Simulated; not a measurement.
All numbers below come from an electronic-structure code, DFT PBE, scalar-relativistic, plane waves, PAW. Settings: cutoff 420 eV, Γ-centred meshes spaced at most about 0.3 Å⁻¹, and about 0.25 Å⁻¹ or finer for metals (2π included), Gaussian smearing. Spin is collinear in cells that carry moments; the others ran without spin or lost their moments.

Each guess is relaxed in cell and atoms at zero pressure, on a coarse mesh first where it starts far from rest and then on a converged one. The steps can't lower the symmetry of the start, but it can rise. Energies are static (0 K, no zero-point motion).

Two unrelaxed guesses for Be2SO3:

A.

```
CELL_PARAMETERS angstrom
4.13477 0.00000 0.00000
-2.06738 3.58081 0.00000
0.00000 0.00000 4.35490
ATOMIC_POSITIONS crystal
Be 0.33333 0.66667 0.50000
Be 0.66667 0.33333 0.50000
S 0.00000 0.00000 0.50000
O 0.50000 0.00000 0.50000
O 0.00000 0.50000 0.50000
O 0.50000 0.50000 0.50000
```

B.

```
CELL_PARAMETERS angstrom
4.17792 0.00000 0.00000
-2.08896 3.61818 0.00000
0.00000 0.00000 5.09567
ATOMIC_POSITIONS crystal
Be 0.66667 0.33333 0.77005
Be 0.33333 0.66667 0.22995
S 0.00000 0.00000 0.50000
O 0.50000 0.00000 0.00000
O 0.50000 0.50000 0.00000
O 0.00000 0.50000 0.00000
```

Problem. Where do they end, and which end is lower?

Solution. A ends lower, by 237 meV/atom. A: P6/mmm at 10.7 Å³/atom → P6/mmm at 12.2 Å³/atom; B: P-3m1 at 12.8 Å³/atom → P6/mmm at 13.9 Å³/atom. Counting O or S atoms around Be (for each partner element, those within 1.25 times its shortest distance or 1.15 times the sum of covalent radii, where it is the nearest in units of that sum or under 1.3), the end of A and the end of B both have Be 3. End of A. Conventional cell: a = 5.147 Å, c = 3.182 Å. Be is surrounded by 3 O at 1.49 Å, 3 Be at 2.97 Å and 3 S at 2.97 Å; S has 6 O at 2.57 Å, 6 Be at 2.97 Å and 2 S at 3.18 Å (long against covalent radii, as for large ions); around O lie 2 Be at 1.49 Å, 4 O at 2.57 Å and 2 S at 2.57 Å. End of B. Conventional cell: a = 5.252 Å, c = 3.501 Å. Around Be lie 3 O at 1.52 Å, 3 Be at 3.03 Å, 2 Be at 3.50 Å and 6 S at 3.50 Å; S is surrounded by 12 O at 3.16 Å, 2 S at 3.50 Å and 12 Be at 3.50 Å (long against covalent radii, as for large ions); O is surrounded by 2 Be at 1.52 Å, 4 O at 2.63 Å and 4 S at 3.16 Å.

Ends held by symmetry can be saddle points. Weakly bound directions are ill-defined at this level, which has no dispersion term (P6/mmm at 12.2 Å³/atom, P6/mmm at 13.9 Å³/atom), and this can change margins and order among such cells. The magnetic state reached may not be the lowest. Some candidate types were left out of the draw beforehand, so a known form may be missing.
